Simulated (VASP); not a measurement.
# VN in VASP: relaxation of the atoms with PBEsol

Aim: the relaxation of the atoms of VN with PBEsol.

Everything below comes from runs of VASP 6.6.1. Logs are shortened: lines on timing, memory, paths and dates and some standing lists are left out, and cuts for length are marked.

**1. Starting point**

The cell holds a slab with vacuum, 12 atoms: a = 2.881 Å, b = 2.881 Å, c = 24.187 Å, α = 90.00°, β = 90.00°, γ = 90.00°.

The cell was built by a generator and needn't be a form met in nature.

**2. Relaxation of the atoms, PBEsol**

INCAR reads:

```
ALGO = Normal
DIPOL = 0.5 0.5 0.500
EDIFF = 1E-6
EDIFFG = -0.01
ENCUT = 520
GGA = PS
IBRION = 2
IDIPOL = 3
ISIF = 2
ISMEAR = 1
KPAR = 4
LASPH = True
LCHARG = False
LDIPOL = True
LREAL = False
LWAVE = False
NELM = 120
NSW = 90
PREC = Accurate
SIGMA = 0.1
```

KPOINTS reads:

```
k-points
0
Gamma
  13 13 1
```

POSCAR reads:

```
VN
1.0
    2.8814177400      0.0000000000      0.0000000000
    0.0000000000      2.8814177400      0.0000000000
    0.0000000000      0.0000000000     24.1873500000
V N
6 6
Direct
    0.0000000000      0.0000000000      0.2894074800
    0.5000000000      0.5000000000      0.3736444900
    0.0000000000      0.0000000000      0.4578815000
    0.5000000000      0.5000000000      0.5421185000
    0.0000000000      0.0000000000      0.6263555100
    0.5000000000      0.5000000000      0.7105925200
    0.5000000000      0.5000000000      0.2894074800
    0.0000000000      0.0000000000      0.3736444900
    0.5000000000      0.5000000000      0.4578815000
    0.0000000000      0.0000000000      0.5421185000
    0.5000000000      0.5000000000      0.6263555100
    0.0000000000      0.0000000000      0.7105925200
```

Potentials or basis: VASP PAW PBE potentials, release 64 (V_sv, N).

On the command line:

```sh
cat potpaw_PBE.64/V_sv/POTCAR potpaw_PBE.64/N/POTCAR > POTCAR
mpirun -np 4 vasp_std > vasp.out
```

OUTCAR:

```text
EDIFF = 1E-6
   EDIFFG = -0.01
   ENCUT = 520
   GGA = PS
   IBRION = 2
   ISIF = 2
   ISMEAR = 1
   LASPH = True
   LREAL = False
   NELM = 120
   NSW = 90
   PREC = Accurate

 ion  position               nearest neighbor table
   1  0.000  0.000  0.289-   7 2.04   7 2.04   7 2.04   7 2.04   8 2.04   2 2.88   2 2.88   2 2.88
                             2 2.88
   2  0.500  0.500  0.374-   8 2.04   8 2.04   8 2.04   8 2.04   7 2.04   9 2.04   1 2.88   1 2.88
                             1 2.88   1 2.88   3 2.88   3 2.88   3 2.88   3 2.88
   3  0.000  0.000  0.458-  10 2.04   9 2.04   9 2.04   9 2.04   9 2.04   8 2.04   4 2.88   4 2.88
                             4 2.88   4 2.88   2 2.88   2 2.88   2 2.88   2 2.88
   4  0.500  0.500  0.542-   9 2.04  10 2.04  10 2.04  10 2.04  10 2.04  11 2.04   3 2.88   3 2.88
                             3 2.88   3 2.88   5 2.88   5 2.88   5 2.88   5 2.88
   5  0.000  0.000  0.626-  11 2.04  11 2.04  11 2.04  11 2.04  12 2.04  10 2.04   6 2.88   6 2.88
                             6 2.88   6 2.88   4 2.88   4 2.88   4 2.88   4 2.88
   6  0.500  0.500  0.711-  12 2.04  12 2.04  12 2.04  12 2.04  11 2.04   5 2.88   5 2.88   5 2.88
                             5 2.88
   7  0.500  0.500  0.289-   1 2.04   1 2.04   1 2.04   1 2.04   2 2.04
   8  0.000  0.000  0.374-   2 2.04   2 2.04   2 2.04   2 2.04   1 2.04   3 2.04
   9  0.500  0.500  0.458-   4 2.04   3 2.04   3 2.04   3 2.04   3 2.04   2 2.04
  10  0.000  0.000  0.542-   3 2.04   4 2.04   4 2.04   4 2.04   4 2.04   5 2.04
  11  0.500  0.500  0.626-   5 2.04   5 2.04   5 2.04   5 2.04   6 2.04   4 2.04
  12  0.000  0.000  0.711-   6 2.04   6 2.04   6 2.04   6 2.04   5 2.04

  LATTYP: Found a simple tetragonal cell.
 ALAT       =     2.8814177400
 C/A-ratio  =     8.3942531707

  Lattice vectors:

 A1 = (   2.8814177400,   0.0000000000,   0.0000000000)
 A2 = (   0.0000000000,   2.8814177400,   0.0000000000)
 A3 = (   0.0000000000,   0.0000000000,  24.1873500000)

Analysis of symmetry for initial positions (statically):
=====================================================================
 Subroutine PRICEL returns:
 Original cell was already a primitive cell.

 Routine SETGRP: Setting up the symmetry group for a
 simple tetragonal supercell.

 Subroutine GETGRP returns: Found 16 space group operations
 (whereof  8 operations were pure point group operations)
 out of a pool of 16 trial point group operations.

The static configuration has the point symmetry C_4v.
 The point group associated with its full space group is D_4h.

Analysis of symmetry for dynamics (positions and initial velocities):
=====================================================================
 Subroutine PRICEL returns:
 Original cell was already a primitive cell.

 Routine SETGRP: Setting up the symmetry group for a
 simple tetragonal supercell.

 Subroutine GETGRP returns: Found 16 space group operations
 (whereof  8 operations were pure point group operations)
 out of a pool of 16 trial point group operations.

The dynamic configuration has the point symmetry C_4v.
 The point group associated with its full space group is D_4h.

 Subroutine INISYM returns: Found 16 space group operations
 (whereof  8 operations are pure point group operations),
 and found     1 'primitive' translations

----------------------------------------------------------------------------------------

                                     Primitive cell

  volume of cell :     200.8171

  direct lattice vectors                    reciprocal lattice vectors
     2.881417740  0.000000000  0.000000000     0.347051379  0.000000000  0.000000000
     0.000000000  2.881417740  0.000000000     0.000000000  0.347051379  0.000000000
     0.000000000  0.000000000 24.187350000     0.000000000  0.000000000  0.041343926

  length of vectors
     2.881417740  2.881417740 24.187350000     0.347051379  0.347051379  0.041343926

  position of ions in fractional coordinates (direct lattice)
     0.000000000  0.000000000  0.289407480
     0.500000000  0.500000000  0.373644490
     0.000000000  0.000000000  0.457881500
     0.500000000  0.500000000  0.542118500
     0.000000000  0.000000000  0.626355510
     0.500000000  0.500000000  0.710592520
     0.500000000  0.500000000  0.289407480
     0.000000000  0.000000000  0.373644490
     0.500000000  0.500000000  0.457881500
     0.000000000  0.000000000  0.542118500
[... 71 lines left out ...]
   k-points           NKPTS =     28   k-points in BZ     NKDIM =     28   number of bands    NBANDS=     64
   number of dos      NEDOS =    301   number of ions     NIONS =     12
   total plane-waves  NPLWV = 103680
   dimension x,y,z NGX =    24 NGY =   24 NGZ =  180
   dimension x,y,z NGXF=    48 NGYF=   48 NGZF=  360
   ions per type =               6   6
   NGX,Y,Z   is equivalent  to a cutoff of  13.85, 13.85, 12.37 a.u.
   NGXF,Y,Z  is equivalent  to a cutoff of  27.69, 27.69, 24.74 a.u.
 SYSTEM =  unknown system
   PREC   = accura    normal or accurate (medium, high low for compatibility)
   ISTART =      0    job   : 0-new  1-cont  2-samecut
   ICHARG =      2    charge: 1-file 2-atom 10-const
   ISPIN  =      1    spin polarized calculation?
   LNONCOLLINEAR =      F non collinear calculations
   LSORBIT =      F    spin-orbit coupling
   LASPH  =      T    aspherical Exc in radial PAW
   ENCUT  =  520.0 eV  38.22 Ry    6.18 a.u.   5.36  5.36 44.97*2*pi/ulx,y,z
   NELM   =    120;   NELMIN=  2; NELMDL= -5     # of ELM steps
   EDIFF  = 0.1E-05   stopping-criterion for ELM
   LREAL  =      F    real-space projection
   EDIFFG = -.1E-01   stopping-criterion for IOM
   NSW    =     90    number of steps for IOM
   IBRION =      2    ionic relax: 0-MD 1-quasi-New 2-CG
   NFREE  =      1    steps in history (QN), initial steepest desc. (CG)
   ISIF   =      2    stress and relaxation
   ISYM   =      2    0-nonsym 1-usesym 2-fastsym
   POTIM  = 0.5000    time-step for ionic-motion
   TEBEG  =    0.0;   TEEND  =   0.0 temperature during run
   PSTRESS=    0.0 pullay stress
   NELECT =     108.0000    total number of electrons
   NUPDOWN=      -1.0000    fix difference up-down
   EMIN   =  10.00;   EMAX   =-10.00  energy-range for DOS
   EFERMI =   0.00;   METHOD = LEGACY
   ISMEAR =     1;   SIGMA  =   0.10  broadening in eV -4-tet -1-fermi 0-gaus
   EFERMI_NEDOS =   21; number of points for ismear=-14 and -15
   IALGO  =     38    algorithm
   IMIX   =      4    mixing-type and parameters
     AMIX     =   0.40;   BMIX     =  1.00
     AMIX_MAG =   1.60;   BMIX_MAG =  1.00
  volume/ion in A,a.u.               =      16.73       112.93
  Fermi-wavevector in a.u.,A,eV,Ry     =   1.331320  2.515830 24.115147  1.772413
  Thomas-Fermi vector in A             =   2.460340
   LORBIT       =      0    0 simple, 1 ext, 2 COOP (PROOUT), +10 PAW based schemes
   GGA     = PS    functional components
   LHFCALC =     F    Hartree Fock is set to
   AEXX    =    0.0000 exact exchange contribution
   IVDW    =     0    specifies the selected vdW correction
   LEPSILON=     F    determine dielectric tensor
   LRPA    =     F    only Hartree local field effects (RPA)
 conjugate gradient relaxation of ions
 non-spin polarized calculation
 Methfessel and Paxton  Order N= 1 SIGMA  =   0.10
  energy-cutoff  :      520.00
  volume of cell :      200.82
 maximum number of plane-waves:      5465
 NGX is ok and might be reduce to    24
   NGX = 11   NGY = 11   NGZ = 89

--------------------------------------- Ionic step        1  -------------------------------------------

 number of electron     107.9999976 magnetization

 Free energy of the ion-electron system (eV)
  ---------------------------------------------------
  ext. energy  EPLUGINS =         0.00000000
  ---------------------------------------------------
  free energy    TOTEN  =      -121.74088453 eV

  energy without entropy =     -121.74458330  energy(sigma->0) =     -121.74211745

------------------------ aborting loop because EDIFF is reached ----------------------------------------

  FORCE on cell =-STRESS in cart. coord.  units (eV):
  Direction    XX          YY          ZZ          XY          YZ          ZX
  --------------------------------------------------------------------------------------
  -------------------------------------------------------------------------------------
  Total       -6.1423314     -6.1423314     -3.5413731      0.0000000      0.0000000     -0.0000000
  in kB      -49.0053039    -49.0053039    -28.2541028      0.0000000      0.0000000     -0.0000000
  external PRESSURE =     -42.0882369 kB  Pullay stress =       0.0000000 kB
[... 119 lines left out ...]
  FREE ENERGIE OF THE ION-ELECTRON SYSTEM (eV)
  ---------------------------------------------------
  free  energy   TOTEN  =      -122.3499745087 eV

  energy  without entropy=     -122.3480631325  energy(sigma->0) =     -122.34933738

 dipolmoment           0.000000      0.000000     -0.000000 electrons x Angstroem

[... ionic steps 4 to 14 ...]

--------------------------------------- Ionic step       15  -------------------------------------------

 number of electron     107.9999967 magnetization

------------------------ aborting loop because EDIFF is reached ----------------------------------------
[... 87 lines left out ...]
--------------------------------------- Ionic step       17  -------------------------------------------

 number of electron     107.9999967 magnetization

 dipolmoment           0.000000      0.000000      0.000000 electrons x Angstroem

 Free energy of the ion-electron system (eV)
  ---------------------------------------------------
  ext. energy  EPLUGINS =         0.00000000
  ---------------------------------------------------
  free energy    TOTEN  =      -122.47772049 eV

  energy without entropy =     -122.47200251  energy(sigma->0) =     -122.47581450

 E-fermi :   4.2256     XC(G=0):  -7.8137

 val. band max:        4.2224286701   @ k =   0.0769   0.0000   0.0000
 cond. band min:       4.2307797945   @ k =   0.3846   0.0769   0.0000
 fundamental gap:      0.0083511244
 Fermi energy:         4.2256280152

 k-point     1 :       0.0000    0.0000    0.0000
  band No.  band energies     occupation
      1     -60.9009      2.00000
      2     -60.8111      2.00000
      3     -60.7825      2.00000
      4     -60.7792      2.00000
      5     -60.6778      2.00000
      6     -60.6772      2.00000
[... 1597 lines left out ...]
     63       5.6054     -0.00000
     64       5.6454     -0.00000

 [... further k-points ...]

------------------------ aborting loop because EDIFF is reached ----------------------------------------

 vacuum level on the upper side and lower side of the slab       (xc-potential included)        -0.168        -0.168

  FORCE on cell =-STRESS in cart. coord.  units (eV):
  Direction    XX          YY          ZZ          XY          YZ          ZX
  --------------------------------------------------------------------------------------
  -------------------------------------------------------------------------------------
  Total       -8.7563293     -8.7563293     -0.1252934      0.0000000      0.0000000      0.0000000
  in kB      -69.8605380    -69.8605380     -0.9996274      0.0000000      0.0000000      0.0000000
  external PRESSURE =     -46.9069011 kB  Pullay stress =       0.0000000 kB
[... 27 lines left out ...]
  FREE ENERGIE OF THE ION-ELECTRON SYSTEM (eV)
  ---------------------------------------------------
  free  energy   TOTEN  =      -122.4777204879 eV

  energy  without entropy=     -122.4720025118  energy(sigma->0) =     -122.47581450

 reached required accuracy - stopping structural energy minimisation

 vacuum level on the upper side and lower side of the slab         7.999         7.999
```

Wall time 20 min (4 MPI ranks of Intel Xeon Platinum 8488C (Sapphire Rapids), shared host); peak memory 0.5 GiB.

Results:

```yaml
Free_energy: -122.4777 eV
Energy_gained_by_relaxing: 61.4 meV/atom
Ionic_steps: 17
Largest_force_after_relaxing: 0.008 eV/Å
Band_gap_on_the_k_mesh: none (metal or under the smearing width)
```

Forces on the atoms (eV/Å):
```
V    0.000  0.000  0.003
V    0.000  0.000 -0.005
V    0.000  0.000  0.008
V    0.000  0.000 -0.008
V    0.000  0.000  0.005
V    0.000  0.000 -0.003
N    0.000  0.000  0.002
N    0.000  0.000 -0.003
N    0.000  0.000  0.000
N    0.000  0.000  0.000
N    0.000  0.000  0.003
N    0.000  0.000 -0.002
```

Step by step:
| step | energy change (eV) | largest force (eV/Å) | pressure (GPa) |
| --- | --- | --- | --- |
| 1 | 0.0000 | 2.6528 | -4.21 |
| 2 | -0.6090 | 0.8569 | -3.06 |
| 3 | -0.6091 | 0.8243 | -3.08 |
| 4 | -0.6864 | 0.3322 | -3.55 |
| 5 | -0.7102 | 0.2853 | -3.97 |
| 6 | -0.7278 | 0.1221 | -3.99 |
| 7 | -0.7303 | 0.1242 | -3.98 |
| 8 | -0.7327 | 0.0593 | -4.02 |
| 9 | -0.7332 | 0.0792 | -4.05 |
| 10 | -0.7346 | 0.0727 | -4.18 |
| 11 | -0.7351 | 0.0855 | -4.34 |
| 12 | -0.7360 | 0.0687 | -4.45 |
| 13 | -0.7365 | 0.0477 | -4.58 |
| 14 | -0.7365 | 0.0437 | -4.60 |
| 15 | -0.7368 | 0.0240 | -4.70 |
| 16 | -0.7368 | 0.0253 | -4.70 |
| 17 | -0.7368 | 0.0084 | -4.69 |

Final structure:
```
V N
1.0
     2.88142    0.00000    0.00000
     0.00000    2.88142    0.00000
     0.00000    0.00000   24.18735
V N
6 6
Direct
  0.00000 0.00000 0.29419
  0.50000 0.50000 0.36998
  0.00000 0.00000 0.46136
  0.50000 0.50000 0.53864
  0.00000 0.00000 0.63002
  0.50000 0.50000 0.70581
  0.50000 0.50000 0.28294
  0.00000 0.00000 0.37330
  0.50000 0.50000 0.45579
  0.00000 0.00000 0.54421
  0.50000 0.50000 0.62670
  0.00000 0.00000 0.71706
```

Levels at points of the mesh, in eV from the Fermi level:
```
           k point  band 52  band 53  band 54  band 55  band 56  band 57
(0.00, 0.00, 0.00)    -2.24    -1.77    -1.56    -1.31    -1.31    -0.45
```

Caveat: the PAW data sets were made with another functional, which shifts forces and pressure a little; the run has no spin polarisation. With open d or f shells a metallic result of PBEsol can be an artefact of self-interaction; +U or a hybrid may open a gap.
